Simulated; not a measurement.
# Sr2CoWO6: single run

input.yaml:

```yaml
crystal:
  lattice:
    - [0.0, 5.44047054, 0.0]
    - [5.44047054, 0.0, 0.0]
    - [2.72023476, 2.72023476, -4.21663993]
  atoms:
    - { symbol: Sr, position: [0.75, 0.25, 0.5] }
    - { symbol: Sr, position: [0.25, 0.75, 0.5] }
    - { symbol: Co, position: [0.0, 0.0, 0.0] }
    - { symbol: O, position: [0.276, 0.276, 0.448] }
    - { symbol: O, position: [0.724, 0.724, 0.552] }
    - { symbol: W, position: [0.5, 0.5, 0.0] }
    - { symbol: O, position: [0.213, 0.289, 0.0] }
    - { symbol: O, position: [0.289, 0.787, 0.0] }
    - { symbol: O, position: [0.787, 0.711, 0.0] }
    - { symbol: O, position: [0.711, 0.213, 0.0] }
  symmetry: { tolerance: 0.0003 }
kpoints:
  mp_grid: { grid: [4, 4, 4], shift: [0, 0, 0] }
magnetization:
  spin_polarized: false
scf:
  occupations: { method: gaussian, width: 0.1436 }
hamiltonian:
  pseudopotentials: { kind: paw }
  xc: r2scan
total_charge: 2
basis:
  ecutwfc: "500 eV"
output:
  forces: true
  stress: true
  eigenvalues: true
```

Run with:

```bash
dft run input.yaml --threads 1 --pin off --max-ram 2560MiB --backend cpu --events-out ev --progress --plain --runs-dir out
```

Origin of the cell: a known structure type with other elements, at an estimated volume, so it need not be a known compound.

Output (shortened):

```
SCF iter   1: F=—  HF=-26083.380268 eV  Δρ=2.38e-1  dr2=5.56e1  dr2_τ=4.12e-1  defer=13
SCF iter   2: F=—  HF=-26101.239090 eV  Δρ=6.34e-1  dr2=4.86e2  dr2_τ=7.32e0  defer=50  recentre
SCF iter   3: F=—  HF=-26080.393603 eV  Δρ=5.17e-2  dr2=2.10e0  dr2_τ=3.82e-1  defer=70
SCF iter   4: F=—  HF=-26080.251860 eV  Δρ=2.76e-2  dr2=5.52e-1  dr2_τ=3.38e-2  defer=70
SCF iter   5: F=—  HF=-26080.385832 eV  Δρ=2.58e-2  dr2=8.13e-1  dr2_τ=1.69e-2  defer=70
SCF iter   6: F=—  HF=-26080.399442 eV  Δρ=1.86e-2  dr2=4.85e-1  dr2_τ=8.59e-3  defer=70
SCF iter   7: F=—  HF=-26080.370485 eV  Δρ=5.33e-3  dr2=4.71e-2  dr2_τ=2.70e-3  defer=70
SCF iter   8: F=—  HF=-26080.365391 eV  Δρ=6.99e-3  dr2=2.32e-2  dr2_τ=1.61e-3  defer=70
SCF iter   9: F=—  HF=-26080.365470 eV  Δρ=5.08e-3  dr2=2.43e-2  dr2_τ=1.34e-3  defer=70
SCF iter  10: F=—  HF=-26080.364027 eV  Δρ=2.63e-3  dr2=5.08e-3  dr2_τ=4.05e-4  defer=70
SCF iter  11: F=—  HF=-26080.363485 eV  Δρ=1.06e-3  dr2=1.06e-3  dr2_τ=3.11e-5  defer=70
SCF iter  12: F=—  HF=-26080.363432 eV  Δρ=1.28e-4  dr2=1.65e-5  dr2_τ=2.11e-6  defer=70
SCF iter  13: F=—  HF=-26080.363650 eV  Δρ=3.87e-5  dr2=1.77e-6  dr2_τ=6.67e-8  defer=70
SCF iter  14: F=—  HF=-26080.363651 eV  Δρ=4.07e-5  dr2=1.99e-6  dr2_τ=2.73e-8  defer=70
SCF iter  15: F=—  HF=-26080.363650 eV  Δρ=3.19e-5  dr2=1.15e-6  dr2_τ=3.54e-8  defer=70
SCF iter  16: F=—  HF=-26080.363650 eV  Δρ=1.02e-5  dr2=1.06e-7  dr2_τ=5.09e-9  defer=70
SCF iter  17: F=-26080.363650 eV  HF=-26080.363650 eV  Δρ=6.07e-6  dr2=3.85e-8  dr2_τ=1.19e-9
SCF 1 converged in 17 iterations: F = -26080.363650 eV  dr2 = 3.85e-8
SCF converged after 17 iterations
Free energy (F): -26080.363650 eV
Harris-Foulkes:  -26080.363650 eV  (|F-HF|=3.37e-8)
Internal energy: -26080.267659 eV  (E = F + TS)
E sigma→0 (E₀):  -26080.315655 eV
Entropy (-TS):   -0.095992 eV (-9.599 meV/atom)
Fermi energy:    9.007722 eV
--- Per-component energies (eV) ---
  E_band       = -793.593020
  E_kinetic    = 2399.269580
  E_local      = -7980.922050  (includes V_loc(G=0)·N_el)
  E_nonlocal   = 1125.333907
  E_hartree    = 2968.660933
  E_xc         = -1151.714817
  E_vxc        = -1445.886259  (∫ρ·V_xc dr)
  E_paw        = -16489.745112  (= ΣΔE_a)
  E_vpaw       = -914.219071  (= ΣTr[D̂ρ^β])
  E_aug_tail   = 0.006309  (compensation charges beyond the density's cutoff)
  E_vtau       = 85.514657  (kinetic-family band-sum trace: ∫τ·v_τ [+ j·A + Jᵃ·Aᵃ] dr)
  E_ewald      = -6949.789535
  E_core_change = -1.366874  (= ΣΔE_core)
  E_smearing   = -0.095992  (= −TS)
  E_deformation_potential = 39.519686  (in the stress; not in F)
  Σ components = -26080.363650   (vs F -26080.363650, Δ=0.00e0)
--- Forces (eV/Å), atoms counted from 1 ---
  atom   1  Sr    -0.000000    -0.000000     0.000000
  atom   2  Sr     0.000000     0.000000     0.000000
  atom   3  Co     0.000000     0.000000     0.000000
  atom   4  O     -0.000000    -0.000000    -1.836724
  atom   5  O      0.000000     0.000000     1.836724
  atom   6  W     -0.000000     0.000000     0.000000
  atom   7  O     -0.972200    -0.436013     0.000000
  atom   8  O      0.436013    -0.972200     0.000000
  atom   9  O      0.972200     0.436013    -0.000000
  atom  10  O     -0.436013     0.972200    -0.000000
  max |Σ_I F_I| component: 4.44e-16 eV/Å
--- Stress (GPa, compression-positive) ---
        2.971581      -0.000006       0.000000
        0.000006       2.971581       0.000000
        0.000000       0.000000       3.361743
  P = ⅓ Tr σ = 3.1016 GPa (31.016 kbar)
```

Caveats: charged cell with a uniform background, whose pressure depends on convention; no spin polarisation, so a magnetic state may lie lower; no spin-orbit coupling, though heavy elements are present; the k mesh is coarse if the cell is a metal.

It ran for 16 s on 1 thread of Intel(R) Xeon(R) Platinum 8488C (Sapphire Rapids), with other jobs on the host, peak memory 0.82 GiB, from the program's own first density.
